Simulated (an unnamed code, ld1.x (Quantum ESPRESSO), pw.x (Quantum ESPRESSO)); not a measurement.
## Equation-of-state test of one TM potential (nitrogen (N))

ld1.x (Quantum ESPRESSO) 7.5 input, shortened:

```
&input
   title='N', zed=7., rel=1, dft='PBESOL', iswitch=3,
   config='[He] 2s2 2p1'
 /
 &inputp
   pseudotype=2, tm=.true., lloc=1,
   nlcc=.true., new_core_ps=.true., rcore=0.75
 /
2
2S  1  0   2.00   0.00  1.05  1.05  0.0
2P  2  1   1.00   0.00  1.15  1.15  0.0
 &test
   configts(1)='2s2 2p1'
 /
```

Atomic tests: cutoffs needed: 80 Ry and 140 Ry (the cutoffs (Ry, on a coarse ladder) from which the occupation-weighted sum of valence levels, in a spherical-Bessel basis at the reference potential, stays within 10 and 1 mRy of its value at 400 Ry); ghost test: no extra level below or beside the all-electron valence levels (s, p, d, f tested) (spherical-Bessel basis up to 400 Ry, 20 bohr box); largest excitation error: +204 meV (all-electron minus pseudo) for 2s1 2p0, out of 7 test configurations.

Crystal test: sc N in pw.x 7.5, no spin, 18³ k-points, Fermi–Dirac smearing 0.01 Ry, cutoffs 170/680 Ry. The reference is all-electron LAPW (unnamed code) with the same functional, mesh and smearing; V0 and B0 come from Birch–Murnaghan fits to the pressures at five volumes. Errors are pseudo minus all-electron; Δ is the rms difference of the E(V) curves that follow from these fits, minima aligned, over ±6 % about the mean V0. Mesh and smearing are coarse, so the numbers serve the comparison and aren't converged zero-temperature values; the lattice is a test structure that the element need not adopt. Spin polarisation is left out.

```
V (Å³/atom)  P all-electron (GPa)  P pseudo (GPa)
      5.900                 12.35           13.58
      6.056                  5.35            6.49
      6.211                 -1.16           -0.12
      6.366                 -7.01           -6.05
      6.522                -12.12          -11.25
```

All-electron: a0 = 1.835 Å (V0 = 6.18 Å³/atom), B0 = 247.3 GPa.

Pseudopotential: mean pressure error (GPa): +1.05; a0 (Å): 1.838; a0 error (%): +0.14; B0 error (%): +0.1; Δ (meV/atom): 1.4.

Problem. At the middle volume, how do free energy and pressure move when the wave cutoff is lowered (ecutrho kept at four times it)?

Solution.

```csv
cutoff (Ry),shift of F (meV/atom),shift of P (GPa)
76,+140.7,-13.41
102,+33.8,-2.13
136,+7.2,-0.68
```

Input at the middle volume:

```
&control
  calculation='scf', prefix='x', pseudo_dir='./', outdir='./tmp', tstress=.true., disk_io='none'
/
&system
  ibrav=0, nat=1, ntyp=1, ecutwfc=170, ecutrho=680, nbnd=9,
  occupations='smearing', smearing='fd', degauss=0.01
/
&electrons
  conv_thr=1e-09, mixing_beta=0.4, electron_maxstep=70
/
ATOMIC_SPECIES
N 1.0 N.UPF
CELL_PARAMETERS angstrom
  1.83817636 0.00000000 0.00000000
  0.00000000 1.83817636 0.00000000
  0.00000000 0.00000000 1.83817636
ATOMIC_POSITIONS crystal
N 0.0000 0.0000 0.0000
K_POINTS automatic
18 18 18 0 0 0
```

```bash
pw.x < N.scf.in > N.scf.out
```

Lines of the output:

```
Message from routine setup:
     using ibrav=0 with symmetry is DISCOURAGED, use correct ibrav instead
     lattice parameter (alat)  =       3.4736  a.u.
     unit-cell volume          =      41.9139 (a.u.)^3
     number of electrons       =         5.00
     number of Kohn-Sham states=            9
     kinetic-energy cutoff     =     170.0000  Ry
     charge density cutoff     =     680.0000  Ry
     scf convergence threshold =      1.0E-09
     Exchange-correlation= PBESOL
     number of k points=   220  Fermi-Dirac smearing, width (Ry)=  0.0100
     iteration #  1     ecut=   170.00 Ry     beta= 0.40
     total energy              =     -20.05109756 Ry
     estimated scf accuracy    <       0.36268964 Ry
     iteration #  2     ecut=   170.00 Ry     beta= 0.40
     total energy              =     -20.02321266 Ry
     estimated scf accuracy    <       0.07389945 Ry
     iteration #  3     ecut=   170.00 Ry     beta= 0.40
     total energy              =     -20.03380231 Ry
     estimated scf accuracy    <       0.00022383 Ry
     iteration #  4     ecut=   170.00 Ry     beta= 0.40
     total energy              =     -20.03378323 Ry
     estimated scf accuracy    <       0.00030482 Ry
     iteration #  5     ecut=   170.00 Ry     beta= 0.40
     total energy              =     -20.03382990 Ry
     estimated scf accuracy    <       0.00000055 Ry
     iteration #  6     ecut=   170.00 Ry     beta= 0.40
     total energy              =     -20.03383013 Ry
     estimated scf accuracy    <       0.00000003 Ry
     iteration #  7     ecut=   170.00 Ry     beta= 0.40
     the Fermi energy is    11.8229 ev
!    total energy              =     -20.03383013 Ry
     estimated scf accuracy    <          7.9E-10 Ry
     smearing contrib. (-TS)   =      -0.00128867 Ry
     The total energy is F=E-TS. E is the sum of the following terms:
     one-electron contribution =       3.94550464 Ry
     hartree contribution      =       1.72848247 Ry
     xc contribution           =      -5.28638283 Ry
     ewald contribution        =     -20.42014574 Ry
     convergence has been achieved in   7 iterations
          total   stress  (Ry/bohr**3)                   (kbar)     P=       -1.17
     Message from routine punch:
     Nothing written, as per user request (disk_io='none')
```

The run at the middle volume (220 k-points, 7 iterations) took about 23 s on one core of a shared host (Neoverse-V1, 32 threads, 247 GiB, load 16).
